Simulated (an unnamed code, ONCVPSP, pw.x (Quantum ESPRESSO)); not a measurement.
## What a changed setting does to a pw.x run (bcc Si)

Potential: optimised norm-conserving Vanderbilt (ONCV), ONCVPSP 4.0.1.1 (patched build), PBEsol; core [Ne], reference 3s1.5 3p2.5; waves: 3s: rc 1.85 bohr, ncon 4, nbas 9, qcut 4.4 1/bohr, 2 projectors, debl 2 Ha; 3p: rc 2.25 bohr, ncon 4, nbas 9, qcut 3.2 1/bohr, 2 projectors, debl 2.5 Ha; local part: polynomial inside 0.82 bohr (lpopt 5, dvloc0 0 Ha); core correction: Teter function, fcfact 5.5, rcfact 1.55.

The reference run (k-mesh 15³, cutoffs 50/200 Ry, Fermi–Dirac 0.01 Ry, mixing_beta 0.4, conv_thr 1e-9, no spin) gives -0.33 GPa at 14.254 Å³/atom, where all-electron LAPW gives 0.14 GPa. This run, with its own iteration cap, changes smearing to mv.

```
&control
  calculation='scf', prefix='x', pseudo_dir='./', outdir='./tmp', tstress=.true., disk_io='none'
/
&system
  ibrav=0, nat=1, ntyp=1, ecutwfc=50, ecutrho=200, nbnd=9,
  occupations='smearing', smearing='mv', degauss=0.01
/
&electrons
  conv_thr=1e-09, mixing_beta=0.4, electron_maxstep=60
/
ATOMIC_SPECIES
Si 1.0 Si.UPF
CELL_PARAMETERS angstrom
  -1.52742158 1.52742158 1.52742158
  1.52742158 -1.52742158 1.52742158
  1.52742158 1.52742158 -1.52742158
ATOMIC_POSITIONS crystal
Si 0.0000 0.0000 0.0000
K_POINTS automatic
15 15 15 0 0 0
```

```bash
pw.x < Si.scf.in > Si.scf.out
```

**Question.** How does the run end?

**Answer.** It converges in 6 iterations; the free energy moves by +12.0 meV/atom and the pressure by -0.13 GPa. This scheme is built to cancel the term in the square of the width that Fermi–Dirac smearing leaves in the F of a metal.

```
Message from routine setup:
     using ibrav=0 with symmetry is DISCOURAGED, use correct ibrav instead
     lattice parameter (alat)  =       4.9994  a.u.
     unit-cell volume          =      96.1908 (a.u.)^3
     number of electrons       =         4.00
     number of Kohn-Sham states=            9
     kinetic-energy cutoff     =      50.0000  Ry
     charge density cutoff     =     200.0000  Ry
     scf convergence threshold =      1.0E-09
     Exchange-correlation= PBESOL
     number of k points=   120  Marzari-Vanderbilt smearing, width (Ry)=  0.0100
     iteration #  1     ecut=    50.00 Ry     beta= 0.40
     total energy              =      -9.19190926 Ry
     estimated scf accuracy    <       0.00168015 Ry
     iteration #  2     ecut=    50.00 Ry     beta= 0.40
     total energy              =      -9.19173297 Ry
     estimated scf accuracy    <       0.00051885 Ry
     iteration #  3     ecut=    50.00 Ry     beta= 0.40
     total energy              =      -9.19176260 Ry
     estimated scf accuracy    <       0.00000477 Ry
     iteration #  4     ecut=    50.00 Ry     beta= 0.40
     total energy              =      -9.19176357 Ry
     estimated scf accuracy    <       0.00000001 Ry
     iteration #  5     ecut=    50.00 Ry     beta= 0.40
     total energy              =      -9.19176360 Ry
     estimated scf accuracy    <          1.5E-09 Ry
     iteration #  6     ecut=    50.00 Ry     beta= 0.40
     the Fermi energy is    10.7616 ev
!    total energy              =      -9.19176360 Ry
     estimated scf accuracy    <          2.0E-10 Ry
     smearing contrib. (-TS)   =      -0.00000330 Ry
     The total energy is F=E-TS. E is the sum of the following terms:
     one-electron contribution =       4.89986632 Ry
     hartree contribution      =       0.02580397 Ry
     xc contribution           =      -4.03089289 Ry
     ewald contribution        =     -10.08653771 Ry
     convergence has been achieved in   6 iterations
          total   stress  (Ry/bohr**3)                   (kbar)     P=       -4.61
     Message from routine punch:
     Nothing written, as per user request (disk_io='none')
```

The run took about 11 s on one core of a shared host (Neoverse-N1, 64 threads, 124 GiB, load 51).

Quantum ESPRESSO was version 7.5.
